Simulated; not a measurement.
**TiO: single point with r2SCAN0**

Crystal: TiO.

```
Ti O
1.0
     3.00943    0.00000    0.00000
    -1.50472    2.60625    0.00000
     0.00000    0.00000    2.93706
Ti O
1 1
Direct
  0.00000 0.00000 0.00000
  0.66667 0.33333 0.50000
```

The cell comes from a database or a generator and needn't be the stable form of this composition.

```
Program                 : unnamed code
Task                    : single point
Functional              : r2SCAN0
Potentials or basis     : built-in PAW
Cutoff                  : 500 eV (not typed: the program's choice for these potentials)
k mesh                  : 6 × 6 × 5
Occupations             : fermi-dirac, width 0.05 eV
Spin                    : no spin polarisation
Share of exact exchange : 0.25
```

```
Pressure               : -36.2 GPa
Band gap on the k mesh : 0.80 eV, indirect (least direct gap 0.84 eV)
```

Stress tensor (GPa, compression positive):
```
-39.05   0.00   0.00
  0.00 -39.05   0.00
  0.00   0.00 -30.47
```

Levels at points of the mesh, in eV from the valence-band top:
```tsv
k point	band 6	band 7	band 8	band 9	band 10	band 11	band 12	band 13
(0.00, 0.00, 0.00)	-6.64	-6.64	-6.35	-3.56	1.49	2.38	2.38	3.40
(0.00, -0.50, 0.00)	-9.78	-7.03	-6.51	-2.83	2.24	3.00	3.39	3.92
```

Run time: 40 s on 2 threads of Intel(R) Xeon(R) Platinum 8259CL CPU @ 2.50GHz (Skylake/Cascade Lake), with other jobs on the host, peak memory 1.1 GiB.

Caveat: the k mesh is coarse (spacing up to 0.43 Å⁻¹), so the values aren't converged, least of all with exact exchange; the pressure on the cell as given is tens of GPa; odd divisions of the mesh miss points on the zone boundary, where band edges often lie, so the gap on the mesh can be too wide; the PAW data sets come from PBE, with cores solved anew for the run's functional, which leaves a small shift of forces and pressure; the thresholds are loose for stress. A k mesh can miss the band edges.
